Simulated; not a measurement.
## LuH2 in the fluorite structure

Level of theory: DFT, r²SCAN, scalar-relativistic, no spin polarisation; plane waves to 500 eV with PAW datasets, Γ-centred 12×12×12 mesh, 0.05 eV Gaussian smearing. The datasets are the program's generated set soft_2.

```xyz
3
Lattice="0.0000 2.4963 2.4963 2.4963 0.0000 2.4963 2.4963 2.4963 0.0000" Properties=species:S:1:pos:R:3 pbc="T T T"
Lu    0.0000    0.0000    0.0000
H     1.2481    1.2481    1.2481
H     3.7444    3.7444    3.7444
```

The start was a prototype's sites filled with these elements; the Crystallography Open Database holds the compound in this structure.

The run above is the reference. The same cell was run again with other input settings; several of them aren't fit for production, so the rows show the settings' effect and aren't properties of the material.

| keys changed | outcome | ΔE (meV/atom) | P (GPa) | gap on the mesh (eV) | cell moment (μB) | largest force component (eV/Å) | SCF iterations | rough core-seconds | new warnings |
| --- | --- | --- | --- | --- | --- | --- | --- | --- | --- |
| none (reference) | converged | 0.0 | 0.0 | metal | – | 0.000 | – | – | – |
| basis.ecutwfc: 500 → "14.7 Ry" | converged | 2913.4 | 3.2 | metal | – | 0.000 | 7 | 1.9 | cutoff below recommended |
| hamiltonian.xc: "r2scan" → "rpbe" | converged | – | 4.0 | metal | – | 0.000 | 6 | 2.5 | – |
| basis.ecutwfc: 500 → "600 eV" | converged | -0.6 | 0.0 | metal | – | 0.000 | 8 | 7 | – |
| scf.occupations.method: "gaussian" → "cold" | converged | 0.0 | 0.0 | metal | – | 0.000 | 7 | 5 | – |
| accuracy: "medium"; scf.occupations.width: 0.05 → 0.001 | converged | 0.1 | 0.0 | metal | – | 0.000 | 8 | 6 | – |

ΔE is the energy with the smearing extrapolated to zero. It is left out where the change alters the Hamiltonian or the spin treatment. The varied runs start from atomic densities (corrected by the program's trained start where that serves), with the default search for lower states unless a row changes it.

Question: What happens with these changes: hamiltonian.pseudopotentials: {"kind": "nc", "accuracy": "standard"}?

Answer: outcome converged, P (GPa) 0.9, gap on the mesh (eV) metal, largest force component (eV/Å) 0.000, SCF iterations 15, rough core-seconds 11, new warnings cutoff below recommended; pbe made norm conserving files.

Other pseudopotential files need their own cutoff; where it is too low, pressure and moments show the cutoff and not the files.

1 further run (cut off, refused for memory, with changed atoms or starts, or in doubt) is left out.

Of the reference: Scalar-relativistic only: spin–orbit splittings of the heavy atoms' levels are missing. The cell is a metal with an odd number of electrons, and spin polarisation wasn't tried.

Hardware used for the timed runs behind this: 4 threads of Arm Neoverse V2. The hosts were shared with other jobs. The program was a development build.
